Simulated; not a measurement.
# CuRhO2: the cost of one run

Computed with an electronic-structure code (DFT PBE+U (U_eff = 5 eV on Rh d), plane waves, PAW, unless a step's input says otherwise).

8 further runs of the same task are left out: 8 that didn't finish. Runs told in other sessions of the task aren't counted.

### 1 The starting structure

Symmetry: R-3m, No. 166, trigonal system. Conventional cell: a = 3.075 Å, b = 3.075 Å, c = 17.165 Å, α = 90.00°, β = 90.00°, γ = 120.00°. Cu (site symmetry -3m) has 2 O at 1.91 Å in its first shell of neighbours. Around Rh (site symmetry -3m) lie 6 O at 2.02 Å. Around O (site symmetry 3m) lie 1 Cu at 1.91 Å and 3 Rh at 2.02 Å.

Coordinates:

```cif
data_structure
_symmetry_space_group_name_H-M 'P 1'
_symmetry_Int_Tables_number 1
_cell_length_a 11.5802
_cell_length_b 11.5802
_cell_length_c 11.9815
_cell_angle_alpha 14.871
_cell_angle_beta 14.871
_cell_angle_gamma 15.259
_cell_volume 93.71
loop_
_atom_site_label
_atom_site_type_symbol
_atom_site_fract_x
_atom_site_fract_y
_atom_site_fract_z
_atom_site_occupancy
Cu1 Cu 0.00000 0.00000 0.00000 1
Rh1 Rh 0.50000 0.50000 0.75000 1
O1 O 0.11100 0.11100 0.94450 1
O2 O 0.88900 0.88900 0.55550 1
Cu2 Cu 0.00000 0.00000 0.50000 1
Rh2 Rh 0.50000 0.50000 0.25000 1
O3 O 0.11100 0.11100 0.44450 1
O4 O 0.88900 0.88900 0.05550 1
```

### 2 Ferromagnetic start, free, symmetry kept, no search

input.yaml reads:

```yaml
crystal:
  lattice:
    - [1.53750039, -0.88767627, 11.44333986]
    - [-1.53750039, -0.88767627, 11.44333986]
    - [0.0, -3.55070506, 11.44333986]
  atoms:
    - { symbol: Cu, position: [0.0, 0.0, 0.0] }
    - { symbol: Rh, position: [0.5, 0.5, 0.75], spin: 4.0 }
    - { symbol: O, position: [0.111, 0.111, 0.9445] }
    - { symbol: O, position: [0.889, 0.889, 0.5555] }
    - { symbol: Cu, position: [0.0, 0.0, 0.5] }
    - { symbol: Rh, position: [0.5, 0.5, 0.25], spin: 4.0 }
    - { symbol: O, position: [0.111, 0.111, 0.4445] }
    - { symbol: O, position: [0.889, 0.889, 0.0555] }
basis:
  ecutwfc: 420
  ecutrho_ratio: 4
kpoints:
  mp_grid: { grid: [7, 7, 7] }
hamiltonian:
  xc: pbe
  hubbard:
    sites: [{ site: 1, l: d, u_eff: 5.0 }, { site: 5, l: d, u_eff: 5.0 }]
scf:
  occupations: { method: gaussian, width: 0.05 }
  lower_state_search: "off"
  max_iter: 150
output:
  forces: true
  stress: true
  eigenvalues: true
  populations: true
  hubbard: { sites: [{ site: 1, l: d }, { site: 5, l: d }] }
magnetization:
  spin_polarized: true
```

Command:

```
$ dft run input.yaml --threads 4 --pin off --max-ram 6144MiB --backend cpu --events-out ev --progress --plain --runs-dir out
```

Q: Estimate wall time and peak memory on 4 threads of Arm Neoverse V2, shared host.

About 18 s, with a peak of 0.8 GiB.
